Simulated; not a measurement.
Lu, dhcp: geometry optimisation

Level of theory: DFT, revPBE, plane waves (420 eV) with PAW, scalar-relativistic. (PAW data from PBE, frozen cores regenerated.)

k-point mesh 10×10×3, Fermi-Dirac smearing 0.1 eV, no spin polarisation. Cell and atoms relax.

Starting structure:

```yaml
crystal:
  lattice:
    - [3.4681188152, 0.0, 0.0]
    - [-1.7340594076, 3.0034789973, 0.0]
    - [0.0, 0.0, 11.3268760505]
  atoms:
    - { symbol: Lu, position: [0.0, 0.0, 0.0] }
    - { symbol: Lu, position: [0.0, 0.0, 0.5] }
    - { symbol: Lu, position: [0.3333333333, 0.6666666667, 0.25] }
    - { symbol: Lu, position: [0.6666666667, 0.3333333333, 0.75] }
hamiltonian:
  xc: revpbe
  pseudopotentials:
    kind: paw
    paw:
      Lu: "pseudopotentials/Lu.paw"
basis:
  ecutwfc: 420
  fft_grid_basis: typed
kpoints:
  mp_grid: { grid: [10, 10, 3], shift: [0, 0, 0] }
magnetization:
  spin_polarized: false
scf:
  occupations: { method: fermi_dirac, width: 0.1 }
relax:
  max_steps: 60
  f_tol: 0.01
  cell: {}
```

What cell does the relaxation end in?

P6_3/mmc with a = 3.516 Å, c = 11.271 Å (c/a = 3.206); 30.16 Å³ per atom against 29.50 at the start (2.3 %).

How much energy does the relaxation gain?

3.3 meV per atom.

Path of the relaxation (the plane waves are chosen anew near the end, which can shift the energy a little):

| step | E − E(final) (meV/atom) | V (Å³/atom) | P (GPa) | max force (eV/Å) |
| --- | --- | --- | --- | --- |
| 0 | 3.28 | 29.496 | 0.93 | 0.000 |
| 1 | 0.27 | 30.223 | -0.09 | 0.000 |
| 2 | 0.18 | 30.163 | -0.01 | 0.000 |
| 3 | 0.00 | 30.163 | -0.01 | 0.000 |

The revPBE relaxation behind this (4 atoms in its input) took 28 s of wall time on 2 threads of Intel Xeon Platinum 8259CL (Skylake/Cascade Lake). The host was shared, and the program was a development build.
